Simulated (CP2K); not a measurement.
Runs of CP2K 2026.2 on TiS. The structure is hexagonal, space group P-6m2 (No. 187). The conventional cell has a = 3.609 Å, b = 3.609 Å, c = 3.522 Å, α = 90.00°, β = 90.00°, γ = 120.00°. Ti (site symmetry -6m2) has 6 S at 2.73 Å as nearest neighbours. S (site symmetry -6m2) has 6 Ti at 2.73 Å as nearest neighbours. The cell comes from a database or a generator and needn't be the stable form of this composition.

```csv
level,cutoff of the non-local correlation (Ry),gap on the mesh (eV),pressure (GPa)
BEEF-vdW,300,none,-19.8
PBEsol,-,none,-24.7
optB88-vdW,300,none,(a)
PBE,-,none,(b)
TASK,-,none,-18.0
```

Alike in all rows: task single point; potentials or basis POTENTIAL_UZH Ti GTH-PBE-q12, S GTH-PBE-q6; TZVP-MOLOPT-PBE-GTH basis; no spin polarisation; cell as given; k mesh 9 × 9 × 8; smearing fermi-dirac 0.05 eV.

Q: Fill in the values left out.

A: (a) -21.1; (b) -21.3.

Caveats: the basis of atomic orbitals isn't converged, which shifts pressures, moduli and gaps; the potentials were made for another functional, which shifts forces and pressure (some runs).

A gap of «none» marks a metal or a gap under the smearing width.

Wall times with 2 atoms in the input: PBEsol single point, 44 s; optB88-vdW single point, 45 s; PBE single point, 46 s; BEEF-vdW single point, 50 s; TASK single point, 2 min. They ran on one thread of Arm Neoverse V1. Launch command: `OMP_NUM_THREADS=1 cp2k.psmp -i tis_scf.inp -o tis_scf.out`. Each time covers all that its run computed. The hosts were shared with other jobs.
